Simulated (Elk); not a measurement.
Eigenvalues along a path: a virtual crystal with nuclear charges 21.55

```
cell (Å)
  -1.6574 1.6574 1.6574
  1.6574 -1.6574 1.6574
  1.6574 1.6574 -1.6574
atom  nuclear charge  fractional position
  1  21.55  0.0000 0.0000 0.0000
```

This is a prototype cell at a chosen volume, and whether it is the ground state is a separate question.

Level of theory: DFT with PBE, scalar-relativistic, in Elk 11.2.3 (with local patches); a Γ-centred 16×16×16 k mesh, Fermi–Dirac smearing of 0.054 eV, R·Kmax = 7.5, lmax = 8, sphere radii Z=21.55 2.58 bohr, no spin polarisation. all-electron APW+lo with Dirac cores.

Fractional nuclear charges stand for the mean of neighbouring elements (virtual-crystal approximation).

Elk's basis wasn't converged run by run.

Path points, in fractions of the reciprocal vectors: Γ (0.000, 0.000, 0.000), H (0.500, -0.500, 0.500), N (0.000, 0.000, 0.500), P (0.250, 0.250, 0.250). The distance column jumps between branches of the path. Levels in eV from the Fermi level; bands 5 to 10, counted from the lowest band of the run. The gap is zero.

```
# k(1/Å) point b5 b6 b7 b8 b9 b10
0.000 Γ -5.80 1.32 1.32 1.32 3.13 3.13
0.190 - -5.63 1.31 1.31 1.38 2.97 3.19
0.379 - -5.15 1.26 1.26 1.58 2.50 3.36
0.569 - -4.39 1.25 1.25 1.81 1.88 3.57
0.758 - -3.47 1.02 1.35 1.35 2.28 3.77
0.948 - -2.55 0.21 1.58 1.58 2.74 3.97
1.137 - -1.86 -0.53 2.00 2.00 3.23 4.35
1.327 - -1.62 -1.15 2.59 2.59 3.71 5.15
1.516 - -1.73 -1.62 3.32 3.32 4.08 6.36
1.706 - -1.91 -1.90 4.06 4.06 4.33 7.62
1.896 H -2.00 -2.00 4.42 4.42 4.42 8.23
2.087 - -1.90 -1.90 3.95 4.03 4.44 8.03
2.278 - -1.67 -1.63 2.98 3.15 4.49 7.49
2.470 - -1.44 -1.19 1.98 2.36 4.56 6.71
2.661 - -1.50 -0.61 1.09 2.12 4.65 5.78
2.853 - -1.86 0.08 0.41 2.44 4.72 4.81
3.044 - -2.20 -0.01 0.76 2.92 3.94 4.78
3.236 N -2.34 -0.16 1.11 3.15 3.53 4.80
3.427 - -2.42 -0.09 0.86 3.13 3.48 4.55
3.619 - -2.79 0.09 0.51 3.05 3.39 3.94
3.810 - -3.52 0.37 0.54 2.90 3.18 3.30
4.002 - -4.38 0.69 0.85 2.44 2.80 3.21
4.193 - -5.14 1.01 1.16 1.84 2.85 3.16
4.385 - -5.63 1.23 1.29 1.45 3.03 3.13
4.576 Γ -5.80 1.32 1.32 1.32 3.13 3.13
4.769 - -5.63 1.25 1.25 1.48 3.08 3.08
4.962 - -5.12 1.02 1.02 1.94 3.01 3.01
5.156 - -4.35 0.65 0.65 2.67 3.03 3.03
5.349 - -3.38 0.22 0.22 3.13 3.13 3.61
5.542 - -2.33 -0.14 -0.14 3.28 3.28 4.71
5.735 - -1.35 -0.38 -0.38 3.42 3.42 5.85
5.928 - -0.65 -0.48 -0.48 3.54 3.54 7.05
6.121 - -0.47 -0.47 -0.40 3.59 3.59 8.44
6.218 P -0.44 -0.44 -0.44 3.60 3.60 9.23
6.314 - -0.54 -0.40 -0.40 3.59 3.59 8.90
6.508 - -0.78 -0.33 -0.33 3.52 3.52 8.40
6.701 - -0.82 -0.34 -0.34 3.42 3.42 8.17
6.894 - -0.52 -0.51 -0.51 3.36 3.36 8.17
7.087 - -0.84 -0.84 0.18 3.44 3.44 8.29
7.280 - -1.25 -1.25 1.24 3.67 3.67 8.39
7.473 - -1.64 -1.64 2.54 3.99 3.99 8.38
7.666 - -1.90 -1.90 3.81 4.30 4.30 8.29
7.859 H -2.00 -2.00 4.42 4.42 4.42 8.23
9.501 P -0.44 -0.44 -0.44 3.60 3.60 9.23
9.596 - -0.50 -0.48 -0.36 3.59 3.60 8.62
9.785 - -0.90 -0.49 -0.09 3.49 3.58 7.43
9.975 - -1.49 -0.39 0.30 3.35 3.56 6.34
10.164 - -2.01 -0.26 0.74 3.23 3.54 5.43
10.354 - -2.30 -0.17 1.06 3.16 3.53 4.87
10.449 N -2.34 -0.16 1.11 3.15 3.53 4.80
```

Run time: the Elk run behind this needed 9.5 s on one thread of Arm Neoverse V2. Launch command: `OMP_NUM_THREADS=1 elk`. The host was shared with other jobs.
